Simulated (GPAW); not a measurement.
The system is AgAu.

```
Ag Au
1.0
     2.91800    0.00000    0.00000
     0.00000    2.91800    0.00000
     0.00000    0.00000    4.18952
Ag Au
1 1
Cartesian
  0.0000 0.0000 0.0000
  1.4590 1.4590 2.0948
```

The cell was built by a generator and needn't be a form met in nature.

Base run:

```yaml
Program: GPAW 26.7.0
Functional: TPSS
Potentials_or_basis: GPAW PAW data sets (gpaw-data 1.2.1)
Cutoff: 600 eV
Basis: pw
k_mesh: 9 × 9 × 6
Occupations: fermi-dirac, width 0.05 eV
Spin: no spin polarisation
```

Its results: pressure -4.1 GPa.

**Question.** The run is repeated on the same cell with these changes: functional from TPSS to PBE. What comes out?

**Answer.** Pressure 0.8 GPa.

Caveats: with these Cu and Au data sets, volumes or pressures lay over 1.5 % or 2 GPa off other programs in two to four cells of ten; the PAW data sets were made with another functional, which shifts forces and pressure a little (some runs).

Not every run made on this cell is shown here.

Wall-clock times with 2 atoms in the input: PBE single point, 31 s on one thread of Arm Neoverse V2; TPSS band structure, 4.6 min on one thread of Intel Xeon Platinum 8488C (Sapphire Rapids). This isn't a like-for-like benchmark. The hosts were shared with other jobs.
